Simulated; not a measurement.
# Which arrangement of a defect in wurtzite AlN is lowest?

Calculated with an electronic-structure code (density functional theory, PAW, plane waves); no spin–orbit coupling unless a column names it. Supercell Al48N48Si, charge −1, a = 9.341 Å, b = 10.787 Å, c = 9.967 Å, α = 90.00°, β = 90.00°, γ = 90.00°, the single k point (¼, ¼, ¼) without its symmetry partners. All starts hold the same atoms, so total energies compare directly. Each was relaxed with PBEsol in a fixed cell; other functionals are single points on PBEsol atoms.

Starts (places in fractions of the cell):
- start 1: Si started at a second open point at (0.591, 0.538, 0.594)
- start 2: Si started midway between two neighbours at (0.500, 0.500, 0.469)
- start 3: Si started in the widest void at (0.667, 0.500, 0.594)
- start 4: Si started on an Al site and Al started in the widest void, 2.37 Å apart on the ideal sites at (0.500, 0.417, 0.498; 0.333, 0.500, 0.344)
- start 5: Si started on a N site and N started in the widest void, 2.37 Å apart on the ideal sites at (0.500, 0.583, 0.440; 0.667, 0.500, 0.594)

Q: Which start is likely to end lowest, and by about how much?

A: PBEsol: start 1, start 2 (one structure), by 0.09 eV over the next; HSE06: start 1, start 2 (one structure), by 0.10 eV over the next.

| start | PBEsol energy above the lowest (eV) | HSE06 energy above the lowest (eV) | moment (μB; PBEsol, HSE06) | nearest atoms at the end (Å) |
| --- | --- | --- | --- | --- |
| start 1 | 0.00 | 0.00 | 1.0; 1.0 | N 1.74, Al 2.21, Al 2.23, Al 2.54 |
| start 2 | 0.00 | 0.00 | 1.0; 1.0 | N 1.74, Al 2.21, Al 2.23, Al 2.55 |
| start 3 | 0.83 | 1.02 | 1.0; 1.0 | N 1.76, Al 2.15, Al 2.28, Al 2.30 |
| start 4 | 1.33 | 1.52 | 1.0; 1.0 | N 1.82, N 1.84, Al 2.21, Al 2.43 |
| start 5 | 0.09 | 0.10 | 1.0; 1.0 | N 1.74, Al 2.21, Al 2.23, Al 2.50 |

The functionals agree on the lowest. The two lowest ends have the same neighbours, so their difference probably comes from their direction against the one k point and not from the structure. In start 1, start 2, start 5 an atom moved over 1.2 Å, so the end is another structure than the start's name says.

Nearest atoms count from the first placed atom, else from the first vacant site. Each end is a point of small forces, not tested as a minimum, and a lower structure may exist that no start reached.

Time and hardware: 10 timed runs behind this (inputs of 97 atoms) took 11 to 28 s of wall time each (median 23 s), on one NVIDIA GB200 GPU, with 8 threads of Arm Neoverse V2. For example: PBEsol relaxation (4 runs), 11 to 20 s each; HSE06 single point (5 runs), 26 to 28 s each. Launch command: `dft run in.yaml --threads 8 --pin off --max-ram 118750MiB --runs-dir r --events-out ev --progress --plain --backend cuda --devices 0, --max-vram 170GiB`. This isn't a like-for-like benchmark. The hosts were shared, and the program was a development build.
